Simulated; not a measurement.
**Is this ZrAs2S2 structure a true minimum?**

The structure comes from a generated guess, relaxed at this level; another structure or a mixture of phases may lie lower.

Level of theory: DFT PBE+D3(BJ), scalar-relativistic, plane waves, PAW. Settings: cutoff 420 eV, Γ-centred mesh 12×12×4 on the computed 5-atom cell, Gaussian smearing of 0.10 eV; no spin polarisation.

The cell below (5 atoms, space group P3m1 (No. 156)) is relaxed within its symmetry.

```
Zr As S
1.0
     3.60875    0.00000    0.00000
    -1.80438    3.12527    0.00000
     0.00000    0.00000    9.75900
Zr As S
1 2 2
Direct
  0.00000 0.00000 0.13958
  0.00000 0.00000 0.69920
  0.33333 0.66667 0.55902
  0.66667 0.33333 0.29323
  0.33333 0.66667 0.98803
```

For the test a repeat of it with 10 atoms (edges 3.61, 3.61, 19.52 Å) was strained at random (σ = 1.5 % a component), the atoms were moved at random (σ = 0.15 Å), and all was relaxed again on a coarse 6×6×1 mesh (in the run’s order of axes) with 0.20 eV smearing, with no symmetry imposed.

Question: Does it come back?

Answer: It returns, within 1 meV/atom of the unmoved cell on that mesh and with the same symmetry when read at 0.1 Å (P1 at 0.01 Å, so small strains and shifts remain). So it is stable against the distortions that fit this cell and that this random move excites. Modes that don't fit the cell aren't tested.

Wall times, where recorded: PBE+D3(BJ) single point (10 atoms), 14 s; PBE+D3(BJ) cell relaxation (2 runs, 5 to 10 atoms), 4.8 to 7.1 min each. They ran on one thread of Arm Neoverse N1. Launch command: `dft run input.yaml --threads 1 --pin off --max-ram 2560MiB --backend cpu --events-out ev --progress --plain --runs-dir out`. Each time covers all that its run computed. The hosts were shared, and the program was a development build.
